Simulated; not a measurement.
Band table of YbP

```xyz
2
Lattice="0.0000 2.8062 2.8062 2.8062 0.0000 2.8062 2.8062 2.8062 0.0000" Properties=species:S:1:pos:R:3 pbc="T T T"
Yb    0.0000    0.0000    0.0000
P     2.8062    2.8062    2.8062
```

Atoms are numbered in the order listed.

The structure comes from a relaxation in the same program, started in the rocksalt type, and has space group Fm-3m. Whether it is a known phase or the ground state wasn't checked.

Where the f shell is localised, expect the real compound to differ from this run without U.

Level of theory: DFT, PBE, all-electron LAPW, Dirac equation with spin-orbit coupling.

Sampling and basis: a Γ-centred 11×11×11 k mesh, Fermi–Dirac smearing of 0.03 eV, basis error target 1 meV/atom, no spin polarisation.

Path points, in fractions of the reciprocal vectors: Γ (0.000, 0.000, 0.000), X (0.500, 0.000, 0.500), U (0.625, 0.250, 0.625), K (0.375, 0.375, 0.750), L (0.500, 0.500, 0.500), W (0.500, 0.250, 0.750). Levels in eV from the Fermi level, one of each degenerate spinor pair; bands 23 to 61, counted from the lowest band of the run. The gap is zero.

```
# k(1/Å) point b23 b25 b27 b29 b31 b33 b35 b37 b39 b41 b43 b45 b47 b49 b51 b53 b55 b57 b59 b61
0.000 Γ -21.64 -21.64 -10.22 -1.71 -1.71 -1.55 -0.67 -0.33 -0.33 -0.20 1.31 1.35 1.35 2.70 2.70 2.85 3.66 3.66 4.78 9.46
0.224 - -21.66 -21.65 -10.05 -1.73 -1.71 -1.55 -0.80 -0.45 -0.32 -0.20 0.32 0.95 0.95 2.45 3.45 3.53 3.77 4.32 5.96 10.08
0.448 - -21.71 -21.67 -9.63 -2.00 -1.72 -1.55 -1.41 -0.70 -0.32 -0.21 -0.13 0.50 0.57 1.80 4.04 4.75 4.94 4.98 8.54 11.54
0.672 - -21.77 -21.70 -9.19 -2.53 -1.73 -1.56 -1.56 -0.82 -0.31 -0.21 -0.21 0.29 0.41 1.16 4.43 5.26 6.26 6.42 8.80 11.20
0.896 - -21.81 -21.72 -8.97 -2.48 -1.73 -1.58 -1.56 -0.88 -0.31 -0.23 -0.21 0.25 0.38 0.72 4.79 4.89 6.88 7.13 7.97 11.65
1.120 X -21.82 -21.73 -8.93 -2.29 -1.73 -1.59 -1.56 -0.88 -0.30 -0.23 -0.22 0.26 0.38 0.56 4.32 4.94 6.93 7.18 8.10 11.36
1.199 - -21.82 -21.73 -8.92 -2.28 -1.73 -1.59 -1.56 -0.93 -0.34 -0.23 -0.22 0.07 0.31 0.83 4.41 5.02 6.90 7.15 8.10 11.25
1.278 - -21.82 -21.73 -8.88 -2.26 -1.74 -1.59 -1.56 -1.08 -0.46 -0.23 -0.22 -0.10 0.23 1.20 4.66 5.26 6.83 7.07 8.11 11.00
1.357 - -21.82 -21.74 -8.82 -2.23 -1.79 -1.59 -1.56 -1.34 -0.61 -0.23 -0.22 -0.16 0.13 1.59 5.00 5.62 6.69 6.93 8.14 10.73
1.436 - -21.81 -21.74 -8.75 -2.21 -1.94 -1.61 -1.57 -1.53 -0.73 -0.24 -0.22 -0.17 0.03 2.01 5.34 6.08 6.51 6.74 8.23 10.50
1.515 U -21.81 -21.74 -8.68 -2.36 -2.05 -1.63 -1.58 -1.55 -0.85 -0.24 -0.22 -0.18 -0.04 2.48 5.59 6.26 6.44 6.70 8.40 10.35
1.652 - -21.81 -21.74 -8.64 -2.52 -1.98 -1.64 -1.58 -1.55 -0.99 -0.24 -0.22 -0.19 -0.09 2.95 5.40 5.75 6.67 7.04 8.72 10.42
1.790 - -21.81 -21.74 -8.61 -2.62 -1.86 -1.65 -1.57 -1.54 -1.19 -0.24 -0.22 -0.20 -0.12 3.70 4.61 5.55 6.83 7.21 9.27 10.77
1.927 - -21.81 -21.74 -8.61 -2.62 -1.86 -1.65 -1.57 -1.54 -1.19 -0.24 -0.22 -0.20 -0.12 3.70 4.61 5.55 6.83 7.21 9.27 10.77
2.064 - -21.81 -21.74 -8.64 -2.52 -1.98 -1.64 -1.58 -1.55 -0.99 -0.24 -0.22 -0.19 -0.09 2.95 5.40 5.75 6.67 7.04 8.72 10.42
2.201 K -21.81 -21.74 -8.68 -2.36 -2.05 -1.63 -1.58 -1.55 -0.85 -0.24 -0.22 -0.18 -0.04 2.48 5.59 6.26 6.44 6.70 8.40 10.35
2.438 - -21.81 -21.72 -8.58 -3.10 -1.81 -1.61 -1.58 -1.51 -1.12 -0.24 -0.22 -0.19 -0.14 4.22 5.27 5.55 5.71 8.20 8.64 10.34
2.676 - -21.79 -21.69 -8.91 -2.95 -1.69 -1.57 -1.57 -1.16 -1.05 -0.22 -0.21 -0.15 -0.14 4.28 4.64 5.01 6.10 6.74 9.29 10.71
2.913 - -21.73 -21.66 -9.51 -2.09 -1.70 -1.56 -1.43 -0.78 -0.53 -0.21 -0.12 -0.03 0.13 3.46 3.82 4.36 4.63 6.86 7.59 10.82
3.151 - -21.67 -21.65 -10.03 -1.74 -1.71 -1.55 -0.81 -0.43 -0.35 -0.20 0.37 0.67 0.83 2.93 3.14 3.37 3.99 4.77 5.81 10.15
3.388 Γ -21.64 -21.64 -10.22 -1.71 -1.71 -1.55 -0.67 -0.33 -0.33 -0.20 1.31 1.35 1.35 2.70 2.70 2.85 3.66 3.66 4.78 9.46
3.582 - -21.66 -21.64 -10.09 -1.73 -1.71 -1.55 -0.75 -0.38 -0.35 -0.20 0.59 0.87 0.90 2.95 2.98 3.10 4.25 4.26 5.44 9.93
3.776 - -21.71 -21.65 -9.72 -1.88 -1.70 -1.55 -1.25 -0.61 -0.46 -0.20 -0.06 0.19 0.29 3.24 3.55 3.57 5.53 5.57 6.79 10.87
3.970 - -21.77 -21.66 -9.19 -2.73 -1.68 -1.57 -1.54 -0.90 -0.78 -0.21 -0.17 -0.14 -0.07 3.60 4.37 4.38 6.98 7.10 7.64 10.44
4.164 - -21.82 -21.66 -8.66 -3.64 -1.64 -1.59 -1.55 -1.18 -1.14 -0.23 -0.22 -0.21 -0.17 4.20 5.37 5.37 6.76 8.08 8.33 10.06
4.358 L -21.84 -21.67 -8.41 -4.02 -1.60 -1.58 -1.55 -1.30 -1.30 -0.25 -0.23 -0.21 -0.18 4.77 5.85 5.99 6.15 7.84 8.30 10.32
4.516 - -21.83 -21.68 -8.44 -3.91 -1.60 -1.59 -1.56 -1.35 -1.26 -0.25 -0.23 -0.21 -0.17 4.68 5.52 6.07 6.30 7.90 8.30 10.27
4.674 - -21.83 -21.70 -8.49 -3.57 -1.64 -1.62 -1.57 -1.46 -1.18 -0.25 -0.22 -0.20 -0.16 4.51 4.78 6.22 6.90 7.59 8.14 10.38
4.833 - -21.82 -21.72 -8.56 -3.07 -1.75 -1.64 -1.58 -1.52 -1.15 -0.24 -0.22 -0.20 -0.13 4.19 4.36 6.13 6.87 7.31 8.59 10.83
4.991 - -21.81 -21.75 -8.62 -2.49 -1.87 -1.66 -1.57 -1.54 -1.27 -0.24 -0.22 -0.20 -0.12 4.03 4.26 5.31 6.86 7.22 9.65 10.91
5.149 W -21.80 -21.76 -8.64 -2.04 -2.02 -1.71 -1.57 -1.55 -1.40 -0.24 -0.22 -0.20 -0.12 4.18 4.25 4.75 6.85 7.23 10.30 10.91
5.261 - -21.80 -21.76 -8.67 -2.08 -1.95 -1.66 -1.57 -1.54 -1.32 -0.24 -0.22 -0.19 -0.12 3.33 4.71 5.12 6.79 7.20 9.33 11.00
5.373 - -21.81 -21.75 -8.75 -2.17 -1.82 -1.60 -1.56 -1.44 -1.06 -0.24 -0.22 -0.18 -0.08 2.48 4.68 5.93 6.48 7.12 8.48 10.80
5.485 - -21.82 -21.74 -8.83 -2.24 -1.76 -1.59 -1.56 -1.19 -0.69 -0.23 -0.22 -0.14 0.03 1.71 4.60 5.77 6.55 7.10 8.16 10.87
5.597 - -21.82 -21.73 -8.90 -2.28 -1.74 -1.59 -1.56 -0.96 -0.38 -0.23 -0.22 -0.01 0.22 1.03 4.46 5.13 6.86 7.14 8.11 11.17
5.709 X -21.82 -21.73 -8.93 -2.29 -1.73 -1.59 -1.56 -0.88 -0.30 -0.23 -0.22 0.26 0.38 0.56 4.32 4.94 6.93 7.18 8.10 11.36
```

The run behind this (2 atoms in its input) took 2 min (wall time) on one thread (processor not recorded). The command was `dft run input.yaml --threads 1 --pin off --max-ram 2048MiB --backend cpu --events-out ev --progress --plain --runs-dir out`. The program was a development build.
